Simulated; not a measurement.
# LuPt3 (AuCu3 type): a single-point run

The task is a single-point run on LuPt3 (AuCu3 type). The structure is shown as the input types it.

Method: DFT PBE, scalar-relativistic, plane waves, PAW.

### 1 Starting point

Symmetry: Pm-3m, No. 221, cubic system. Conventional cell: a = 4.027 Å, b = 4.027 Å, c = 4.027 Å, α = 90.00°, β = 90.00°, γ = 90.00°. Around Lu (site symmetry m-3m) lie 12 Pt at 2.85 Å. Pt (site symmetry 4/mmm) has 4 Lu at 2.85 Å and 8 Pt at 2.85 Å as nearest neighbours.

Structure file:

```cif
data_structure
_symmetry_space_group_name_H-M 'P 1'
_symmetry_Int_Tables_number 1
_cell_length_a 4.0270
_cell_length_b 4.0270
_cell_length_c 4.0270
_cell_angle_alpha 90.000
_cell_angle_beta 90.000
_cell_angle_gamma 90.000
_cell_volume 65.30
loop_
_atom_site_label
_atom_site_type_symbol
_atom_site_fract_x
_atom_site_fract_y
_atom_site_fract_z
_atom_site_occupancy
Lu1 Lu 0.00000 0.00000 0.00000 1
Pt1 Pt 0.00000 0.50000 0.50000 1
Pt2 Pt 0.50000 0.50000 0.00000 1
Pt3 Pt 0.50000 0.00000 0.50000 1
```

### 2 Running it

Contents of input.yaml:

```yaml
crystal:
  lattice:
    - [4.0270006643, 0.0, 0.0]
    - [0.0, 4.0270006643, 0.0]
    - [0.0, 0.0, 4.0270006643]
  atoms:
    - { symbol: Lu, position: [0.0, 0.0, 0.0] }
    - { symbol: Pt, position: [0.0, 0.5, 0.5] }
    - { symbol: Pt, position: [0.5, 0.5, 0.0] }
    - { symbol: Pt, position: [0.5, 0.0, 0.5] }
basis:
  ecutwfc: 420
  ecutrho_ratio: 4
kpoints:
  mp_grid: { grid: [8, 8, 8] }
hamiltonian:
  xc: pbe
scf:
  occupations: { method: gaussian, width: 0.05 }
  max_iter: 75
output:
  forces: true
  stress: true
magnetization:
  spin_polarized: true
  initial_magnetization: 15
```

Launch:

```
dft run input.yaml --threads 4 --pin off --max-ram 6144MiB --backend cpu --events-out ev --progress --plain --runs-dir out
```

Q: Will this input give a usable result? If not, why, and what should change?

The program finished normally, with warnings (given moment on shells, seeded moment not kept). Its log warns: «where an SCF of this run starts from atoms to list the orders of its open shells, Lu (site 0, from 0) starts with 0.04 μB on its 4f shell and 1.04 μB on its 5d shell ...»

Look at the input: magnetization.spin_polarized is true; magnetization.initial_magnetization is 15. The risk: unrealistic starting moment. The run ends with a total moment of 0.00 μB. It still converged here, which does not make the setting sound.

To check: delete magnetization.spin_polarized and magnetization.initial_magnetization (the default then holds).

Of two timed runs behind this (inputs of 4 atoms), the shorter took 2 s of wall time and the longer 3.1 s, on 4 threads of Intel Xeon 6975P-C (Granite Rapids). For example: PBE single point, 2 s. The hosts were shared, so the times are rough. The program was a development build.
